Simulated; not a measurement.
# Stability test of a Cs3Sn cell

Theory: DFT PBE, scalar-relativistic, plane waves, PAW. Cutoff 420 eV; k points 8×8×8 on the computed 4-atom cell (Γ-centred); Gaussian smearing, width 0.10 eV; no spin polarisation.

The cell below (4 atoms, Pm-3m (No. 221)) is relaxed within its symmetry. It is a trial structure, and others of Cs3Sn can lie lower.

```xyz
4
Lattice="6.2152 0.0000 0.0000 0.0000 6.2152 0.0000 0.0000 0.0000 6.2152" Properties=species:S:1:pos:R:3 pbc="T T T"
Cs    0.0000    3.1076    3.1076
Cs    3.1076    0.0000    3.1076
Cs    3.1076    3.1076    0.0000
Sn    0.0000    0.0000    0.0000
```

For the test a repeat of it with 8 atoms was strained at random by about 1.5 %, the atoms were moved at random (σ = 0.10 Å), and all was relaxed without symmetry on a coarse k mesh with 0.1 eV smearing.

The k mesh leaves about 4 meV/atom of noise in metals.

Does it come back?

It returns to Pm-3m (No. 221), within 1 meV/atom of the start's energy. So it is a local minimum, stable against the distortions that fit this cell and this draw; softer or longer ones aren't excluded.

Cost: 3 runs of about 8.6 core-minutes in all, on Arm Neoverse V1 (shared hosts).